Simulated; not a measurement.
**Band gap by rung: diamond alloy of Si and Ge (48 of 64 Si sites exchanged), 64 atoms**

Calculated with an electronic-structure code (PAW, plane waves). The quasirandom cell (share of Ge: 0.750) was relaxed with PBEsol at the single k point (¼, ¼, ¼) without its symmetry partners (volume and atoms (shape held); 7.7 s on NVIDIA GB300): a = 11.210 Å, b = 11.210 Å, c = 11.210 Å, α = 90.00°, β = 90.00°, γ = 90.00°. Gaps are single points on those atoms at Γ of the supercell, for fixed nuclei.

Measured:

- Si0.25Ge0.75: 0.95 eV, temperature not stated; indirect gap (Ultrafast carrier thermalization and trapping in silicon-germanium alloy probed by extreme ultraviolet transient absorption spectroscopy, 2017)

Estimate the gaps by PBE, r²SCAN, HSE06, HSE06 with spin–orbit coupling, their order, and how far each misses.

By rung:

| level of theory | gap (eV) | less 0.95 eV measured | wall time, shared host |
| --- | --- | --- | --- |
| PBE | 0.31 | -0.64 | 2.9 s on NVIDIA GB300 |
| r²SCAN | 0.59 | -0.36 | 5.2 s on NVIDIA GB300 |
| HSE06 | 1.03 | 0.08 | 36 s on NVIDIA GB300 |
| HSE06 with spin–orbit coupling | 0.95 | 0.00 | 6.5 min on NVIDIA GB300 |

HSE06 with spin–orbit coupling: nearest, off by 0.00 eV. The band minimum of such an alloy needn't fold onto Γ of this cell, which would make all these gaps too wide.

Only the rung that names it holds spin–orbit coupling. Temperature, zero-point motion and excitons are missing from all rungs, the cell holds one arrangement of the atoms, and its composition can differ a little from the sample's, whose structure and strain the source doesn't always state; a miss isn't the functional's alone.
